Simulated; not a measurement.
Structure relaxation of Na2Au

Method: DFT PBE, scalar-relativistic, plane waves, PAW. Cutoff 420 eV, Γ-centred k mesh, Gaussian smearing, no spin polarisation in the final step.

The start puts Na2Au on the anti-anatase structure type (I4_1/amd, No. 141), with Au in place of Ti, Na in place of O, at a guessed volume.

```
CELL_PARAMETERS angstrom
-2.49099 2.49099 6.26138
2.49099 -2.49099 6.26138
2.49099 2.49099 -6.26138
ATOMIC_POSITIONS crystal
Na 0.20660 0.20660 0.00000
Na 0.95660 0.45660 0.50000
Na 0.54340 0.04340 0.50000
Na 0.79340 0.79340 0.00000
Au 0.00000 0.00000 0.00000
Au 0.75000 0.25000 0.50000
```

Steps on the 6×6×6 mesh (6 atoms). 10 of 10 steps are shown, and the free energy counts from the last. Trial steps that were taken back and renewals of the plane-wave basis can be among the rows.

```tsv
step	ΔF (meV/atom)	V (Å³/atom)	P (GPa)	largest force component (eV/Å)
1	387.3	25.90	11.85	0.714
2	175.8	29.45	5.65	0.332
3	78.5	32.64	2.16	0.176
4	37.7	34.51	-0.14	0.076
5	23.4	33.24	-0.32	0.052
6	14.0	31.63	-0.17	0.044
7	10.8	29.89	0.08	0.021
8	2.6	29.89	0.65	0.021
9	0.1	30.98	0.09	0.003
10	0.0	30.98	0.08	0.003
```

A final relaxation ran on a 10×10×10 mesh. The relaxed crystal, I4_1/amd (No. 141):

```
Na Au
1.0
    -2.92198    2.92198    5.48733
     2.92198   -2.92198    5.48733
     2.92198    2.92198   -5.48733
Na Au
4 2
Direct
  0.26757 0.26757 0.00000
  0.01757 0.51757 0.50000
  0.48243 0.98243 0.50000
  0.73243 0.73243 0.00000
  0.00000 0.00000 0.00000
  0.75000 0.25000 0.50000
```

* Volume per atom: 31.23 Å³
* Density: 4.31 g/cm³
* Energy over the elements: -0.14 eV/atom
* Gap on the 10×10×10 mesh: 0 eV (a metal)

Formation energies are uncorrected and refer to the elements' standard structures at the same level.

The final run used a 10×10×10 mesh on its 6-atom cell and 0.10 eV smearing. The k mesh leaves about 4 meV/atom of noise in metals. Spin–orbit coupling is left out.

A structure relaxed within its symmetry needn't be a true minimum.

Cost: 3 runs of about 4.2 core-minutes in all, on Intel Xeon Platinum 8375C (Ice Lake) (shared hosts).